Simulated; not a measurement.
PbSe (zincblende), relaxed with r2SCAN, was run in a PAW code under altered settings. All numbers are computed, without spin polarisation but where a row says otherwise.

```xyz
2
Lattice="0.0000 3.4232 3.4232 3.4232 0.0000 3.4232 3.4232 3.4232 0.0000" Properties=species:S:1:pos:R:3 pbc="T T T"
Pb    0.0000    0.0000    0.0000
Se    1.7116    1.7116    1.7116
```

The base run's other keys:
```yaml
kpoints:
  mp_grid: { grid: [4, 4, 4] }
hamiltonian:
  xc: pbe
scf:
  occupations: { method: fixed }
  n_extra_bands: 4
```

It takes 6 iterations with 1471 plane waves at 420 eV and 8 k points, and leaves a mean stress of +0.69 GPa. The gap over this mesh is 0.620 eV.

Outcomes, with energy and stress as changes against the base:

| setting | outcome | ΔF (meV/atom) | Δ mean stress (GPa) | gap on the mesh (eV) | iterations |
| --- | --- | --- | --- | --- | --- |
| basis.ecutwfc: 750 | converged | -0.6 | 0.00 | 0.620 | 6 |
| scf.occupations: gaussian 0.2 | converged | -0.1 | -0.01 | 0.621 | 6 |
| scf.occupations: gaussian 0.001 | converged | 0.0 | 0.00 | 0.620 | 6 |
| scf.n_extra_bands: 1 | converged | 0.0 | 0.00 | 0.620 | 6 |
| scf.occupations: methfessel_paxton 0.001 | converged | 0.0 | 0.00 | 0.620 | 6 |
| basis.ecutwfc: -100 | refused | – | – | – | – |
| basis.xc_grid: 1 | converged | 0.0 | 0.00 | 0.620 | 6 |
| hamiltonian.dispersion: d2 | refused | – | – | – | – |
| basis.ecutwfc: 80 | converged, warned | +282681 | +148.48 | 2.879 | 10 |
| scf.occupations: methfessel_paxton 0.2 | converged | +0.2 | +0.02 | 0.619 | 6 |
| scf.convergence.dr2_threshold: 0.0 | refused | – | – | – | – |
| hamiltonian.xc: scan | refused | – | – | – | – |
| hamiltonian.xc: pw91 | refused | – | – | – | – |

A dash marks a value that wasn't obtained or can't be compared. Stress is positive in compression.

- basis.ecutwfc: -100. The input is refused before any iteration. Error: invalid value for `basis.ecutwfc`: must be finite and > 0; got -100 eV
- hamiltonian.dispersion: d2. The program doesn't start. Error: YAML parse error: line 13 column 15: hamiltonian.dispersion: `d2` is not `none`, `rvv10`, `d3bj`, `d3bjatm`, `d4` or a map `{method: …, s8: …, a1: …, a2_bohr: …}` (numbers without units, a2 in bohr) or `{method: …, functional: …}`
- basis.ecutwfc: 80. 137 plane waves in place of 1471. The free energy moves by +282681 meV an atom, the mean stress by +148.48 GPa and the gap on the mesh by +2.259 eV (to 2.879). The basis is too small: these are errors of the cutoff. Warned: cutoff below recommended.
- scf.convergence.dr2_threshold: 0.0. The input is refused before any iteration. Error: invalid value for `scf.convergence.dr2_threshold`: must be finite and > 0; got 0 eV
- hamiltonian.xc: scan. The program doesn't start. Error: YAML parse error: line 12 column 7: hamiltonian.xc: unknown variant `scan`, expected one of […]
- hamiltonian.xc: pw91. The program doesn't start. Error: YAML parse error: line 12 column 7: hamiltonian.xc: unknown variant `pw91`, expected one of […]

Within 1 meV an atom, 0.1 GPa and 0.005 eV of the base stay: basis.ecutwfc: 750; scf.occupations: gaussian 0.2; scf.occupations: gaussian 0.001; scf.n_extra_bands: 1; scf.occupations: methfessel_paxton 0.001; basis.xc_grid: 1; scf.occupations: methfessel_paxton 0.2.

Spin-orbit coupling is left out; in compounds of Pb, Bi, Tl or Hg it can lower a gap by up to about 1 eV, split its edges or invert the bands.
